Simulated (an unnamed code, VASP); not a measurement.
**Fe: VASP beside the unnamed code**

Contents of INCAR:

```
SYSTEM = Fe
  PREC = Accurate
  ENCUT = 520
  EDIFF = 1E-7
  ISMEAR = 1
  SIGMA = 0.2
  LREAL = .False.
  LASPH = .True.
  NELM = 60
  ALGO = Normal
  ISIF = 2
  LWAVE = .False.
  LCHARG = .False.
  GGA = PE
  NBANDS = 10
```

Contents of KPOINTS:

```
Automatic mesh
0
Gamma
  16 16 16
  0 0 0
```

POSCAR

```
Fe
1.0
   -1.3807996972      1.3807996972      1.3807996972
    1.3807996972     -1.3807996972      1.3807996972
    1.3807996972      1.3807996972     -1.3807996972
Fe
1
Direct
    0.0000000000      0.0000000000      0.0000000000
```

Input for the unnamed code:

```yaml
crystal:
  lattice:
    - [-1.3807996972, 1.3807996972, 1.3807996972]
    - [1.3807996972, -1.3807996972, 1.3807996972]
    - [1.3807996972, 1.3807996972, -1.3807996972]
  atoms:
    - { symbol: Fe, position: [0.0, 0.0, 0.0] }
hamiltonian:
  xc: pbe
  pseudopotentials:
    kind: paw
    paw:
      Fe: "pseudopotentials/Fe.paw"
basis:
  ecutwfc: 420
  fft_grid_basis: typed
kpoints:
  mp_grid: { grid: [16, 16, 16], shift: [0, 0, 0] }
magnetization:
  spin_polarized: false
scf:
  occupations: { method: methfessel_paxton, width: 0.2 }
  lower_state_search: "off"
output:
  stress: true
```

Alike in both runs: task single point; functional PBE; k mesh 16 × 16 × 16; occupations methfessel-paxton of order 1, width 0.2 eV; no spin polarisation.

|  | VASP | unnamed code |
| --- | --- | --- |
| version | VASP 6.6.1 | unnamed code |
| potentials or method | VASP PAW PBE potentials, release 64 (Fe) | plane waves (420 eV) with PAW, scalar-relativistic |
| plane-wave cutoff (eV) | 520 | 420 |
| valence electrons in the cell | 8 | 16 |

The unnamed code gave:

```
pressure (GPa) : -1.1
```

**Question.** What did VASP give for the same quantities?

**Answer.** Pressure (GPa): -1.7.

The two sets of potentials don't hold the same shells in valence.

Caveats: the run has no spin polarisation. Spin polarisation is off, so any magnetic state and its effect on volume and gap are missing.

How long it took:

- unnamed code: 1.6 s of wall time on 1 thread of an Intel Xeon Platinum 8259CL (Skylake/Cascade Lake), started by `dft run input.yaml --threads 1 --pin off --max-ram 3584MiB --backend cpu --events-out ev --progress --plain --runs-dir out`.

Each time is that of a single run on a shared host, so it is rough. A time includes anything else that the run computed. The unnamed code was a development build.
